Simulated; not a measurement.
Vibrational response of Ga$_{2}$SbN at 15 GPa

Computed with DFT PBEsol, scalar-relativistic, plane waves, PAW. Settings: 420 eV plane-wave cutoff, Γ-centred 18×18×6 mesh, Fermi-Dirac smearing of 0.15 eV. No spin polarisation. Phonons by linear response, acoustic sum rule imposed.

The cell, relaxed at 15 GPa:
```yaml
crystal:
  lattice:
    - [3.02384, 0.00000, 0.00000]
    - [-1.51192, 2.61872, 0.00000]
    - [0.00000, 0.00000, 7.87618]
  atoms:
    - { symbol: Ga, position: [0.33333, 0.66667, 0.12626] }
    - { symbol: Ga, position: [0.66667, 0.33333, 0.45967] }
    - { symbol: Sb, position: [0.66667, 0.33333, 0.79243] }
    - { symbol: N, position: [0.33333, 0.66667, 0.37165] }
```

The cell was built by swapping an element in a database structure (itself possibly hypothetical) and relaxing; it need not be the stable form of this composition. In a metal, frequencies and elastic constants depend on the k mesh and the smearing, soft modes and shear constants most.

Optical modes at Γ; i marks an imaginary frequency:
```csv
frequency (meV),degeneracy
3.3,2
9.4,2
20.4,1
34.5,1
68.2,1
77.0,2
```

All 9 optical modes at Γ are real: no displacement of atoms at fixed cell lowers the energy to second order. Strains and modes at other wave vectors aren't tested by this run.

Cost: 1 run of about 7.9 core-minutes, on Intel Xeon 6975P-C (Granite Rapids) (shared hosts).